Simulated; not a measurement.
## The perfect armchair MoS2 nanoribbon (N = 8, bare edges)

Wanted: the relaxed geometry and the bands of the armchair MoS2 nanoribbon (N = 8, bare edges).

Program: an electronic-structure code. Level of theory: DFT PBE, plane waves, PAW; relaxation of a wire's period, in the first sound run; inputs show where later runs differ. Results are calculated unless marked as measured.

This is a report of a sequence of runs, with most program output left out.

## (1) Set-up

The cell holds 24 atoms: 8 Mo and 16 S. Its edges and angles: a = 18.130 Å, b = 10.120 Å, c = 5.508 Å, α = 90.0°, β = 90.0°, γ = 90.0°. Vacuum lies along a and b. The structure's axis is c.

## (2) Relaxing the period

Band widths follow the bond lengths, so the wire is relaxed first. The atoms and the third cell vector are free; the box across stays fixed as vacuum. Moments are seeded so that a magnetic state can form if it lies lower. A Fermi-Dirac smearing is set since the result may be a metal. The pressure printed is a third of the stress's trace over the whole box, vacuum included; only the stress along the axis is relaxed.

input.yaml

```yaml
crystal:
  lattice:
    - [18.13, 0.0, 0.0]
    - [0.0, 10.12, 0.0]
    - [0.0, 0.0, 5.5079215681]
  atoms:
    - { symbol: Mo, position: [0.193050193, 0.5, 0.0], spin: 0.3 }
    - { symbol: Mo, position: [0.368450083, 0.5, 0.0] }
    - { symbol: Mo, position: [0.543849972, 0.5, 0.0] }
    - { symbol: Mo, position: [0.719249862, 0.5, 0.0] }
    - { symbol: S, position: [0.193050193, 0.654150198, 0.333333333] }
    - { symbol: S, position: [0.193050193, 0.345849802, 0.333333333] }
    - { symbol: S, position: [0.368450083, 0.654150198, 0.333333333] }
    - { symbol: S, position: [0.368450083, 0.345849802, 0.333333333] }
    - { symbol: S, position: [0.543849972, 0.654150198, 0.333333333] }
    - { symbol: S, position: [0.543849972, 0.345849802, 0.333333333] }
    - { symbol: S, position: [0.719249862, 0.654150198, 0.333333333] }
    - { symbol: S, position: [0.719249862, 0.345849802, 0.333333333] }
    - { symbol: Mo, position: [0.280750138, 0.5, 0.5] }
    - { symbol: Mo, position: [0.456150028, 0.5, 0.5] }
    - { symbol: Mo, position: [0.631549917, 0.5, 0.5] }
    - { symbol: Mo, position: [0.806949807, 0.5, 0.5], spin: 0.3 }
    - { symbol: S, position: [0.280750138, 0.654150198, 0.833333333] }
    - { symbol: S, position: [0.280750138, 0.345849802, 0.833333333] }
    - { symbol: S, position: [0.456150028, 0.654150198, 0.833333333] }
    - { symbol: S, position: [0.456150028, 0.345849802, 0.833333333] }
    - { symbol: S, position: [0.631549917, 0.654150198, 0.833333333] }
    - { symbol: S, position: [0.631549917, 0.345849802, 0.833333333] }
    - { symbol: S, position: [0.806949807, 0.654150198, 0.833333333] }
    - { symbol: S, position: [0.806949807, 0.345849802, 0.833333333] }
magnetization:
  spin_polarized: true
kpoints:
  mp_grid: { grid: [1, 1, 15] }
scf:
  occupations: { method: fermi_dirac, width: 0.05 }
hamiltonian:
  xc: pbe
relax:
  cell: { fix: [a, b, alpha, beta, gamma] }
  max_steps: 60
```

Started as:

```sh
$ dft run input.yaml --threads 4 --pin off --max-ram 16384MiB --backend cpu --events-out ev --progress --plain --runs-dir out
```

The job ended after 5.8 min (4 threads of Intel Xeon Platinum 8559C (Emerald Rapids), shared host; peak memory 3.4 GiB; 22 min of CPU time).

Relaxation path:

```csv
step,energy less that of the first step (eV),largest force component (eV/Å),pressure (GPa),volume (Å³)
1,0.0000,1.8878,-0.93,1010.57
2,-0.6399,0.7500,0.29,1000.25
3,-0.7041,0.2780,0.02,1003.28
4,-0.7223,0.1609,0.03,1002.74
5,-0.7257,0.0378,-0.01,1003.78
6,-0.7264,0.0207,0.02,1003.81
7,-0.7265,0.0035,0.01,1003.88
8*,-0.7262,0.0035,0.01,1003.88
```

Relaxation steps marked * repeat the geometry before them on a plane-wave basis chosen anew for their cell, so energy and pressure can jump there.

The run keeps the 4 symmetry operations that it works with, so distortions that break them were not tested.

```csv
cell as run,before,after,change
c (Å),5.508,5.471,-0.7 %
```

The atoms that moved most (Å, along periodic axes as changes of fractional coordinates times the final cell, across vacuum about the mean position):

```csv
atom,dx,dy,dz,length
Mo16,-0.170,0.000,0.118,0.207
Mo1,0.170,0.000,0.118,0.207
S24,0.093,0.005,-0.048,0.105
S23,0.093,-0.005,-0.048,0.105
S6,-0.093,0.005,-0.048,0.105
S5,-0.093,-0.005,-0.048,0.105
Mo4,0.094,0.000,0.046,0.105
Mo13,-0.094,0.000,0.046,0.105
```

This step gave:

```
energy at zero smearing    : -54094.6584 eV
cell length along the wire : 5.471 Å
```

The cell's length comes to 5.471 Å with no moment.

## (3) The wire at its relaxed period

This step: DFT PBE, plane waves, PAW; bands of a perfect wire.

At the relaxed period the bands are computed along the axis; those that cross an energy going forward count the channels that a perfect wire would open there.

input.yaml

```yaml
crystal:
  lattice:
    - [18.13, 0.0, 0.0]
    - [0.0, 10.12, 0.0]
    - [0.0, 0.0, 5.4714694772]
  atoms:
    - { symbol: Mo, position: [0.202443002, 0.5, 0.021644265] }
    - { symbol: Mo, position: [0.36813777, 0.5, 0.993755437] }
    - { symbol: Mo, position: [0.54388324, 0.5, 0.000482437] }
    - { symbol: Mo, position: [0.724426778, 0.5, 0.008495525] }
    - { symbol: S, position: [0.187902421, 0.653704229, 0.324493682] }
    - { symbol: S, position: [0.187902421, 0.346295771, 0.324493682] }
    - { symbol: S, position: [0.366074272, 0.651403514, 0.334424153] }
    - { symbol: S, position: [0.366074272, 0.348596486, 0.334424153] }
    - { symbol: S, position: [0.54339189, 0.655082607, 0.333541443] }
    - { symbol: S, position: [0.54339189, 0.344917393, 0.333541443] }
    - { symbol: S, position: [0.718844255, 0.65797759, 0.328685222] }
    - { symbol: S, position: [0.718844255, 0.34202241, 0.328685222] }
    - { symbol: Mo, position: [0.275573222, 0.5, 0.508495525] }
    - { symbol: Mo, position: [0.45611676, 0.5, 0.500482437] }
    - { symbol: Mo, position: [0.63186223, 0.5, 0.493755437] }
    - { symbol: Mo, position: [0.797556998, 0.5, 0.521644265] }
    - { symbol: S, position: [0.281155745, 0.65797759, 0.828685222] }
    - { symbol: S, position: [0.281155745, 0.34202241, 0.828685222] }
    - { symbol: S, position: [0.45660811, 0.655082607, 0.833541443] }
    - { symbol: S, position: [0.45660811, 0.344917393, 0.833541443] }
    - { symbol: S, position: [0.633925728, 0.651403514, 0.834424153] }
    - { symbol: S, position: [0.633925728, 0.348596486, 0.834424153] }
    - { symbol: S, position: [0.812097579, 0.653704229, 0.824493682] }
    - { symbol: S, position: [0.812097579, 0.346295771, 0.824493682] }
kpoints:
  mp_grid: { grid: [1, 1, 15] }
  band_path: { path: ["Γ", Z], npoints: 50 }
scf:
  occupations: { method: fermi_dirac, width: 0.05 }
hamiltonian:
  xc: pbe
output:
  dos: { e_range: [-5, 4] }
  write_potential: true
  write_density: true
  volumetric_format: npy
  elf: true
```

It took 91 s on 4 threads; peak memory 5.3 GiB.

Numbers from this step:

| Item | Value |
| --- | --- |
| energy at zero smearing | -54094.6588 eV |
| band gap | 0.5308 eV |

The electronic bands at the labelled points (eV, zero at the Fermi level; v1 is the highest filled band, c1 the lowest empty one):

```csv
point,v4,v3,v2,v1,c1,c2,c3,c4
Γ,-0.56,-0.55,-0.29,-0.25,0.28,0.33,0.34,0.35
halfway,-0.55,-0.48,-0.41,-0.36,0.32,0.36,0.52,0.58
Z,-0.50,-0.50,-0.41,-0.41,0.38,0.38,0.83,0.83
```

Electrostatic potential energy in the cb plane at fractional x = 0.276, with atoms of Mo and S within 0.2 Å of it. With pseudopotentials it is smooth inside the atoms' cores, unlike the true potential.

Ten even steps from '_' (-40 eV) to '@' (7 eV), each cell a mean:
```
@@@@@@@@@@@@@@@@@@@@@@@@@@@@@@
@@@@@@@@@@@@@@@@@@@@@@@@@@@@@@
@@@@@@@@@@@@@@@@@@@@@@@@@@@@@@
@@@@@@@@@@@@@@@@@@@@@@@@@@@@@@
@@@@@@@@@@@@@@@@@@@@@@@@@@@@@@
@@@@@@@@@@@@@@@@@@@@@@%%%%%%@@
%%@@@@@@@@@@@@@@@@@@##==::--**
%%@@@@@@@@@@@@@@@@%%++..::..::
%%@@@@@@@@@@%%%%%%%%++......::
%%@@@@@@@@%%**++++**##==::--**
%%%%@@@@%%++..____::**######%%
%%%%@@@@##--________==%%%%%%%%
%%%%@@@@%%==________++%%%%%%%%
%%@@@@@@%%##--....==##**++**##
%%@@@@@@@@%%%%######**::__..==
##@@@@@@@@@@@@@@@@%%==..::..::
%%@@@@@@@@@@@@@@@@@@**......==
@@@@@@@@@@@@@@@@@@@@%%**++**%%
@@@@@@@@@@@@@@@@@@@@@@@@@@@@@@
@@@@@@@@@@@@@@@@@@@@@@@@@@@@@@
@@@@@@@@@@@@@@@@@@@@@@@@@@@@@@
@@@@@@@@@@@@@@@@@@@@@@@@@@@@@@
@@@@@@@@@@@@@@@@@@@@@@@@@@@@@@
@@@@@@@@@@@@@@@@@@@@@@@@@@@@@@
```
Columns run along c (5.5 Å; values clipped at the 3rd and 97th percentile), rows up along b (10.1 Å). Atoms in or near the plane, at fractional coordinates: Mo at (0.51, 0.50), S at (0.83, 0.66), S at (0.83, 0.34).

ELF in the cb plane at fractional x = 0.276, with atoms of Mo and S within 0.2 Å of it. It is the smooth field of the valence electrons, not physical close to the nuclei.

Ten even steps from '_' (0.00) to '@' (0.93), each cell a mean:
```
______________________________
______________________________
______________________..::::..
____________________::==++++--
::________________..++##%%%%**
++________________--##@@@@@@%%
**..____________..++%%@@@@@@@@
##::____........::**%%**::==%%
##::____........::**%%**..--%%
++::........::----==##%%####%%
==--::::..::**####++--++++++++
--======::==##++**##::..::::::
--------::--##**##**::--------
==::::......==****==++######**
**::..........::::++%%##==**%%
##::____........::**%%++__::##
##::______....__..++%%%%**##%%
**..______________==%%@@@@@@@@
--________________::**%%@@@@%%
..__________________--**####++
____________________..--==--::
________________________....__
______________________________
______________________________
```
Columns run along c (5.5 Å), rows up along b (10.1 Å). Atoms in or near the plane, at fractional coordinates: Mo at (0.51, 0.50), S at (0.83, 0.66), S at (0.83, 0.34).

Valence density in the cb plane at fractional x = 0.276, with atoms of Mo and S within 0.2 Å of it. It is the smooth field of the valence electrons, not physical close to the nuclei.

Ten steps, logarithmic in the rise over the least value, from '_' (0.0 e/Å³) to '@' (6.4 e/Å³), each cell a mean:
```
______________________________
______________________________
______________________________
______________________________
____________________..........
..________________..::--====--
--................::==++****++
==::....::::::::::--++**++++++
==::..::::::------==++**++++**
==::::::::--==++++++++******++
----::::--++##@@%%##++========
----------**@@@@@@%%++--------
------::--++%%@@@@%%++==------
----::::::==**####**++++++++==
==::::::::----======++******++
==::....::::::::::==++**==++**
--::..............--++******++
::..____......__..::--++++++==
..__________________..::----::
________________________....__
______________________________
______________________________
______________________________
______________________________
```
Columns run along c (5.5 Å), rows up along b (10.1 Å). Atoms in or near the plane, at fractional coordinates: Mo at (0.51, 0.50), S at (0.83, 0.66), S at (0.83, 0.34).

The gap is 0.531 eV, with spin left out.

## (4) Levels at the same atoms, k-mesh 1×1×11

This step: DFT LDA, plane waves, PAW; bands of a perfect wire at the PBE geometry.

The atoms stay at the PBE geometry and the functional changes. At fixed atoms LDA and the gradient-corrected functionals usually give like bands; this run checks that. Against the first PBE run of this kind, the mesh along the wire has 11 points against 15.

Changes to input.yaml since step 3:

```diff
@@ -31,3 +31,3 @@
 kpoints:
-  mp_grid: { grid: [1, 1, 15] }
+  mp_grid: { grid: [1, 1, 11] }
   band_path: { path: ["Γ", Z], npoints: 50 }
@@ -36,8 +36,2 @@
 hamiltonian:
-  xc: pbe
-output:
-  dos: { e_range: [-5, 4] }
-  write_potential: true
-  write_density: true
-  volumetric_format: npy
-  elf: true
+  xc: lda
```

Run time: 82 s. Hardware: 4 threads; peak memory 5 GiB.

Numbers from this step:

```yaml
energy_at_zero_smearing: -52668.3553 eV
band_gap: 0.4775 eV
```

Electronic bands along the path, in eV, zero at the Fermi level; v1 is the highest filled band, c1 the lowest empty one:

```csv
point,v4,v3,v2,v1,c1,c2,c3,c4
Γ,-0.52,-0.51,-0.26,-0.22,0.25,0.31,0.32,0.32
halfway,-0.51,-0.44,-0.38,-0.33,0.29,0.33,0.51,0.56
Z,-0.46,-0.46,-0.38,-0.38,0.34,0.34,0.81,0.81
```

The gap is 0.478 eV, against 0.531 eV under PBE at the relaxed period.

## (5) Levels at the same atoms, k-mesh 1×1×11 (run 2)

This step: DFT PBEsol, plane waves, PAW; bands of a perfect wire at the PBE geometry.

Changes to input.yaml since step 4:

```diff
@@ -36,2 +36,2 @@
 hamiltonian:
-  xc: lda
+  xc: pbesol
```

Wall time 80 s (4 threads); peak memory 5 GiB.

The electronic bands at the labelled points (eV, zero at the Fermi level; v1 is the highest filled band, c1 the lowest empty one):

```csv
point,v4,v3,v2,v1,c1,c2,c3,c4
Γ,-0.55,-0.53,-0.28,-0.24,0.28,0.33,0.33,0.33
halfway,-0.54,-0.46,-0.40,-0.35,0.31,0.35,0.53,0.59
Z,-0.48,-0.48,-0.40,-0.40,0.36,0.36,0.84,0.84
```

The gap is 0.517 eV, against 0.531 eV under PBE at the relaxed period.

## (6) Another level of theory, cutoff 500 eV, k-mesh 1×1×11

This step: DFT r2SCAN, plane waves, PAW; bands of a perfect wire at the PBE geometry.

The atoms stay at the PBE geometry and the functional changes. r2SCAN also reads the kinetic-energy density; it often gives larger moments and wider gaps than PBE, at a higher cost. Against the first PBE run of this kind, the cutoff is 500 eV against 420 and the mesh along the wire has 11 points against 15.

Changes to input.yaml since step 5:

```diff
@@ -36,2 +36,2 @@
 hamiltonian:
-  xc: pbesol
+  xc: r2scan
```

The job ended after 2.2 min (4 threads; peak memory 7.4 GiB; 8.8 min of CPU time).

The gap is 0.700 eV, against 0.531 eV under PBE at the relaxed period.

## (7) Comparing the runs

Times are for 4 threads of Intel Xeon Platinum 8559C (Emerald Rapids), shared host. The series side by side:

```csv
no.,level,band gap (eV),time,memory (GiB)
1,LDA,0.4775,82 s,5.0
2,PBEsol,0.5171,80 s,5.0
3,r2SCAN,0.6998,2.2 min,7.4
```

## (8) Two-component spinors, k-mesh 1×1×10

This step: DFT PBE, plane waves, fully relativistic PAW; bands of a perfect wire with spin-orbit coupling.

Spin-orbit coupling mixes the spins and splits bands that cross or touch without it, so it can open or close channels. Fully relativistic datasets take the place of the scalar ones. Against the first PBE run of this kind, the mesh along the wire has 10 points against 15.

Changes to input.yaml since step 6:

```diff
@@ -31,3 +31,3 @@
 kpoints:
-  mp_grid: { grid: [1, 1, 11] }
+  mp_grid: { grid: [1, 1, 10] }
   band_path: { path: ["Γ", Z], npoints: 50 }
@@ -36,2 +36,6 @@
 hamiltonian:
-  xc: r2scan
+  xc: pbe
+  pseudopotentials: { kind: paw_fr }
+magnetization:
+  noncollinear: true
+  spin_orbit: true
```

Elapsed: 16 min, on 4 threads; peak memory 14 GiB.

This step gave:

- energy at zero smearing: -54104.0981 eV
- band gap: 0.5269 eV

The electronic bands at the labelled points (eV, zero at the Fermi level; v1 is the highest filled band, c1 the lowest empty one):

```csv
point,v4,v3,v2,v1,c1,c2,c3,c4
Γ,-0.29,-0.29,-0.25,-0.25,0.28,0.28,0.33,0.33
halfway,-0.41,-0.41,-0.36,-0.36,0.32,0.32,0.36,0.36
Z,-0.40,-0.40,-0.40,-0.40,0.37,0.37,0.37,0.37
```

The gap is 0.527 eV, against 0.531 eV under PBE at the relaxed period, with no moment.

## (9) At a strained period, period over the relaxed period 0.94

This step: DFT PBE, plane waves, PAW; relaxation at a fixed period.

The period is set to 0.94 times the relaxed one and the atoms relax within it: strain changes bond lengths and angles, which shifts the bands against each other. Against the first PBE run of this kind, the mesh along the wire has 12 points against 15.

The cell differs from the one that the last finished run ended in (c 5.471 → 5.143 Å).

Changes to input.yaml since step 8:

```diff
@@ -4,5 +4,5 @@
     - [0.0, 10.12, 0.0]
-    - [0.0, 0.0, 5.4714694772]
+    - [0.0, 0.0, 5.1431813086]
   atoms:
-    - { symbol: Mo, position: [0.202443002, 0.5, 0.021644265] }
+    - { symbol: Mo, position: [0.202443002, 0.5, 0.021644265], spin: 0.3 }
     - { symbol: Mo, position: [0.36813777, 0.5, 0.993755437] }
@@ -21,3 +21,3 @@
     - { symbol: Mo, position: [0.63186223, 0.5, 0.493755437] }
-    - { symbol: Mo, position: [0.797556998, 0.5, 0.521644265] }
+    - { symbol: Mo, position: [0.797556998, 0.5, 0.521644265], spin: 0.3 }
     - { symbol: S, position: [0.281155745, 0.65797759, 0.828685222] }
@@ -30,4 +30,6 @@
     - { symbol: S, position: [0.812097579, 0.346295771, 0.824493682] }
+magnetization:
+  spin_polarized: true
 kpoints:
-  mp_grid: { grid: [1, 1, 10] }
+  mp_grid: { grid: [1, 1, 12] }
   band_path: { path: ["Γ", Z], npoints: 50 }
@@ -37,5 +39,6 @@
   xc: pbe
-  pseudopotentials: { kind: paw_fr }
-magnetization:
-  noncollinear: true
-  spin_orbit: true
+relax:
+  max_steps: 40
+  f_tol: 0.02
+output:
+  stress: true
```

Run time: 5.1 min. Hardware: 4 threads; peak memory 6.9 GiB; 20 min of CPU time.

The steps of the relaxation:

```csv
step,energy less that of the first step (eV),largest force component (eV/Å)
1,0.0000,1.6839
2,-0.5239,0.4845
3,-0.5524,0.2910
4,-0.5618,0.0283
5,-0.5586,0.1107
6,-0.5631,0.0109
```

Relaxation step 5 was tried and not accepted.

Forces are held to the 4 operations that the run works with; a distortion that breaks them can't arise in this run.

The atoms that moved most (Å):

```csv
atom,dx,dy,dz,length
Mo1,-0.157,0.000,-0.104,0.189
Mo16,0.157,0.000,-0.104,0.189
S24,0.167,0.015,0.032,0.171
S23,0.167,-0.015,0.032,0.171
S6,-0.167,0.015,0.032,0.171
S5,-0.167,-0.015,0.032,0.171
S17,-0.082,0.013,0.022,0.086
S18,-0.082,-0.013,0.022,0.086
```

Final coordinates:

```cif
data_structure
_symmetry_space_group_name_H-M 'P 1'
_symmetry_Int_Tables_number 1
_cell_length_a 18.1300
_cell_length_b 10.1200
_cell_length_c 5.1432
_cell_angle_alpha 90.000
_cell_angle_beta 90.000
_cell_angle_gamma 90.000
_cell_volume 943.65
loop_
_atom_site_label
_atom_site_type_symbol
_atom_site_fract_x
_atom_site_fract_y
_atom_site_fract_z
_atom_site_occupancy
Mo1 Mo 0.19379 0.50000 0.00134 1
Mo2 Mo 0.36566 0.50000 0.99248 1
Mo3 Mo 0.54482 0.50000 0.99660 1
Mo4 Mo 0.72819 0.50000 0.00187 1
S5 S 0.17868 0.65223 0.33068 1
S6 S 0.17868 0.34777 0.33068 1
S7 S 0.36388 0.65434 0.33732 1
S8 S 0.36388 0.34566 0.33732 1
S9 S 0.54469 0.65696 0.33614 1
S10 S 0.54469 0.34304 0.33614 1
S11 S 0.72334 0.65930 0.33305 1
S12 S 0.72334 0.34070 0.33305 1
Mo13 Mo 0.27181 0.50000 0.50187 1
Mo14 Mo 0.45518 0.50000 0.49660 1
Mo15 Mo 0.63434 0.50000 0.49248 1
Mo16 Mo 0.80621 0.50000 0.50134 1
S17 S 0.27666 0.65930 0.83305 1
S18 S 0.27666 0.34070 0.83305 1
S19 S 0.45531 0.65696 0.83614 1
S20 S 0.45531 0.34304 0.83614 1
S21 S 0.63612 0.65434 0.83732 1
S22 S 0.63612 0.34566 0.83732 1
S23 S 0.82132 0.65223 0.83068 1
S24 S 0.82132 0.34777 0.83068 1
```

This step gave:

```
energy at zero smearing : -54093.8754 eV
band gap                : 0.446 eV
```

The gap is 0.446 eV, against 0.531 eV under PBE at the relaxed period, with no moment.

(Continued in part 2 of 2.)

[Logs are printed without paths, hosts, clocks, repeated set-up lines and the standing remarks that a program may print on its own settings, such as how far it seeks lower states.]

[Hosts, paths, dates, database ids (printed as entryN), source tags and the programs' standing remarks are cut or masked in the printed files.]
